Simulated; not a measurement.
UB12-type AcB₁₂

Level of theory: DFT, PBE, scalar-relativistic, no spin polarisation; plane waves to 600 eV with PAW datasets, 6×6×6 k-mesh, Gaussian smearing of 0.05 eV; PAW files: the program's generated set soft_2.

```xyz
13
Lattice="0.0000 3.8616 3.8616 3.8616 0.0000 3.8616 3.8616 3.8616 0.0000" Properties=species:S:1:pos:R:3 pbc="T T T"
Ac    0.0000    0.0000    0.0000
B     3.8616    5.1535    5.1535
B     3.8616    2.5698    2.5698
B     3.8616    5.1535    2.5698
B     3.8616    2.5698    5.1535
B     5.1535    5.1535    3.8616
B     5.1535    2.5698    3.8616
B     2.5698    5.1535    3.8616
B     2.5698    2.5698    3.8616
B     5.1535    3.8616    5.1535
B     5.1535    3.8616    2.5698
B     2.5698    3.8616    2.5698
B     2.5698    3.8616    5.1535
```

This is a trial structure made by placing the elements on a prototype's sites, so it needn't be the stable form.

The geometry was relaxed with PBE and stays fixed; the gap of the first row includes a band path, the others are on their meshes. A negative pressure means that the level wants a smaller cell.

| level | k-mesh | gap (eV) | P (GPa) | f electrons (Löwdin) | rough cost (core-min) |
| --- | --- | --- | --- | --- | --- |
| PBE | 6×6×6 | metal | 0.0 | 0.65 | – |
| LDA | 6×6×6 | metal | -7.6 | 0.66 | 0.5 |
| PBEsol | 6×6×6 | metal | -3.2 | 0.66 | 0.5 |

(1) What do the gap and the pressure become under r²SCAN (6×6×6)?

(2) Give the gap and the pressure for PBE with spin–orbit coupling (6×6×6).

Answers:

(1) Gap zero (metallic), pressure 0.5 GPa; cost about 40 core-seconds.

(2) Gap zero (metallic), pressure -0.2 GPa; cost of the order of 2.6 core-minutes.

**Reading the ladder.**

To first order a pressure P at this geometry moves the equilibrium volume by ΔV/V ≈ P/B0, with B0 = 207 GPa from PBE's equation of state: PBEsol −3.23/206.5 = −1.6 %, about 8.7 Å³/atom; LDA −7.57/206.5 = −3.7 %, about 8.5 Å³/atom (from 8.86). These are estimates, not relaxations.

The pressures rise from LDA over PBEsol to PBE. The gradient terms favour an uneven density and so weaken the binding; PBEsol's are smaller than PBE's, and LDA has none.

The cell is a metal with an odd number of electrons, and spin polarisation wasn't tried.

Pressures are a third of the stress tensor's trace; costs are rough, on shared cores.
